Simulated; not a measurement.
**Settings compared: Cs₂AgBi**

The command:

```bash
dft run input.yaml --threads 1 --pin off --max-ram 2560MiB --backend cpu --events-out ev --progress --plain --runs-dir out
```

The input file (plane waves):

```yaml
crystal:
  lattice:
    - [5.81552672, 4.73000434, 0.07931989]
    - [5.66638749, -4.54206826, 0.05829259]
    - [-0.08248944, -0.01588324, -6.61614824]
  atoms:
    - { symbol: Bi, position: [0.243286, 0.752564, 0.738664] }
    - { symbol: Bi, position: [0.766367, 0.218151, 0.252841] }
    - { symbol: Ag, position: [0.502921, 0.484157, 0.983999] }
    - { symbol: Ag, position: [0.510384, 0.491451, 0.511893] }
    - { symbol: Cs, position: [0.693004, 0.977869, 0.747048] }
    - { symbol: Cs, position: [0.312582, 0.00219, 0.240202] }
    - { symbol: Cs, position: [0.980159, 0.668465, 0.257365] }
    - { symbol: Cs, position: [0.009819, 0.33141, 0.765385] }
kpoints:
  mp_grid: { grid: [3, 3, 3], shift: [0.5, 0.0, 0.0] }
magnetization:
  spin_polarized: false
scf:
  occupations: { method: fermi_dirac }
hamiltonian:
  pseudopotentials: { kind: paw }
  xc: r2scan
basis:
  ecutwfc: 500
output:
  forces: true
  stress: true
  eigenvalues: true
  write_density: true
  write_potential: true
  elf: true
  volumetric_format: npy
```

Origin of the cell: a known structure type with other elements, at an estimated volume, so it need not be a known compound.

The smearing width isn't typed, so it takes its default of 0.1 eV.

Output of this run (shortened):

```
Pseudopotentials: kind: paw
Pseudopotential: Bi, paw, valence charge 15, recommended cutoff 500 eV (meta_gga), Bi.paw
Pseudopotential: Ag, paw, valence charge 19, recommended cutoff 500 eV (meta_gga), Ag.paw
Pseudopotential: Cs, paw, valence charge 9, recommended cutoff 500 eV (meta_gga), Cs.paw
Functional definition: r2SCAN
  exchange = r2scan_x(k0 = k0, k1 = k1, a1 = a1)
  correlation = r2scan_c
Crystal: 8 atoms, lattice volume = 352.034 Å³
Basis set: ecut = 500 eV, 8915 PW (Γ), exchange–correlation on 240×216×200 points (64 copies of the dense FFT grid, shifted against one another)
Bands: 63, of which v1, the nominal top of the filled ones, is band 52 counted from 1 (51 counted from 0)
Symmetry: 1 space group operations
[… 11 lines left out …]
Initial density: superposition of atomic densities (neutral atoms: chi_scale 0, normalization atom), corrected by the library's trained network
Functional: x = r2scan, c = r2scan; τ floored in thin density (d = 2e-4 eV/Å³)
SCF iter   1: F=—  HF=-62776.733092 eV  Δρ=5.13e-3  dr2=2.17e-1  dr2_τ=9.53e-3
SCF iter   2: F=—  HF=-62776.743871 eV  Δρ=2.52e-3  dr2=4.34e-2  dr2_τ=1.77e-3  defer=14
SCF iter   3: F=—  HF=-62776.736823 eV  Δρ=1.09e-3  dr2=6.64e-3  dr2_τ=3.96e-4  defer=14
SCF iter   4: F=—  HF=-62776.735979 eV  Δρ=3.59e-4  dr2=5.48e-4  dr2_τ=2.39e-5  defer=14
SCF iter   5: F=—  HF=-62776.736203 eV  Δρ=1.11e-4  dr2=5.77e-5  dr2_τ=1.56e-6  defer=14
SCF iter   6: F=—  HF=-62776.736122 eV  Δρ=2.17e-5  dr2=2.49e-6  dr2_τ=7.64e-8  defer=14
SCF iter   7: F=—  HF=-62776.736124 eV  Δρ=6.57e-6  dr2=2.31e-7  dr2_τ=8.84e-9  defer=14
SCF iter   8: F=-62776.736124 eV  HF=-62776.736124 eV  Δρ=3.45e-6  dr2=4.44e-8  dr2_τ=2.37e-9
SCF 1 converged in 8 iterations: F = -62776.736124 eV  dr2 = 4.44e-8
SCF converged after 8 iterations
Free energy (F): -62776.736124 eV
Harris-Foulkes:  -62776.736124 eV  (|F-HF|=1.59e-8)
Internal energy: -62776.734997 eV  (E = F + TS)
E sigma→0 (E₀):  -62776.735560 eV
Entropy (-TS):   -0.001127 eV (-0.141 meV/atom)
Fermi energy:    7.080794 eV
--- Per-component energies (eV) ---
  E_band       = -1362.401605
  E_kinetic    = 2231.361875
  E_local      = -13722.549231  (includes V_loc(G=0)·N_el)
  E_nonlocal   = 1399.868861
  E_hartree    = 5780.111277
  E_xc         = -1285.325579
  E_vxc        = -1386.224494  (∫ρ·V_xc dr)
  E_paw        = -49599.820576  (= ΣΔE_a)
  E_vpaw       = -1532.016448  (= ΣTr[D̂ρ^β])
  E_aug_tail   = -0.000435  (compensation charges beyond the density's cutoff)
  E_vtau       = 86.937256  (kinetic-family band-sum trace: ∫τ·v_τ [+ j·A + Jᵃ·Aᵃ] dr)
  E_ewald      = -7581.313180
  E_core_change = 0.931990  (= ΣΔE_core)
  E_smearing   = -0.001127  (= −TS)
  Σ components = -62776.736124   (vs F -62776.736124, Δ=0.00e0)
--- Forces (eV/Å), atoms counted from 1 ---
  atom   1  Bi     0.100398     0.755090    -0.179848
[… 2 lines left out …]
  atom   4  Ag    -0.077889     0.150251     0.161688
  atom   5  Cs    -0.279714     0.008712    -0.003539
  atom   6  Cs     0.300539     0.000489    -0.071409
  atom   7  Cs    -0.131384    -0.027294     0.112845
  atom   8  Cs     0.001100     0.172617     0.098716
  max |Σ_I F_I| component: 2.69e-5 eV/Å
--- Stress (GPa, compression-positive) ---
        0.952911      -0.255499      -0.145145
       -0.255499      -2.128945       0.073595
       -0.145145       0.073595       0.103054
  P = ⅓ Tr σ = -0.3577 GPa (-3.577 kbar)
```

The same input was run again with these changes:

1. `scf.convergence.dr2_threshold` default → 1.0e-08
2. `scf.lower_state_search` default → standard; `basis.ecutwfc` 500 → "450 eV"
3. `scf.initial_density.chi_scale` default → 0.3
4. `basis.xc_grid` default → 1; `hamiltonian.hubbard` default → { sites: [{ species: Ag, l: d, u_eff: 8.0 }], double_counting: fll }

```
 run        end  SCF iterations  P (GPa)  max force component (eV/Å)  gap on mesh (eV)  moment (μB)  ΔE(σ→0) (meV/atom)
base  converged               8    -0.36                       1.141              1.32            –                   0
   1  converged              10    -0.36                       1.141              1.32            –                0.00
   2  converged               8    -0.36                       1.141              1.32            –                0.93
   3  converged              15    -0.36                       1.141              1.32            –                0.00
   4  converged              10    -0.02                       0.922              1.30            –                   –
```

Energies are compared only where functional, datasets, charge and starting cell are the same.

Caveats of the base run: no spin-orbit coupling, though heavy elements are present.

Run 2: the cutoff lies below the datasets' advice.

The base run took 46 s on 1 thread of Intel(R) Xeon(R) 6975P-C (Granite Rapids) (shared host), peak memory 1.3 GiB, from the program's own first density.
